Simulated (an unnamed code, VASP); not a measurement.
# Mn in VASP and in the unnamed code

```xyz
1
Lattice="1.4096 0.8138 1.8203 -1.4096 0.8138 1.8203 0.0000 -1.6277 1.8203" Properties=species:S:1:pos:R:3 pbc="T T T"
Mn    0.0000    0.0000    0.0000
```

Alike in both runs: task relaxation of cell and atoms; functional PBE; k mesh 9 × 9 × 9; occupations gaussian, width 0.1 eV; collinear spin.

|  | VASP | unnamed code |
| --- | --- | --- |
| version | VASP 6.6.1 | unnamed code |
| potentials or method | VASP PAW PBE potentials, release 64 (Mn_pv) | scalar-relativistic, plane waves, PAW |
| plane-wave cutoff (eV) | 600 | 420 |
| valence electrons in the cell | 13 | 15 |

|  | VASP | unnamed code | unnamed code less VASP |
| --- | --- | --- | --- |
| gap on the k mesh at the Fermi level, each at its own relaxed structure (eV) | none | none | - |
| net moment per atom (μB) | 0.00 | 0.00 | 0.000 |
| relaxed volume (Å³/atom) | 10.73 | 10.74 | +0.007 |
| relaxed cell length with the largest relative difference (Å) | 2.476 | 2.476 | +0.0003 |
| energy change over the relaxation (meV/atom) | -366 | -371 | -4.6 |

A gap of «none» marks a metal or a gap that the smearing closes. The two sets of potentials don't hold the same shells in valence. The unnamed code warned: «seeded_moment_not_kept».
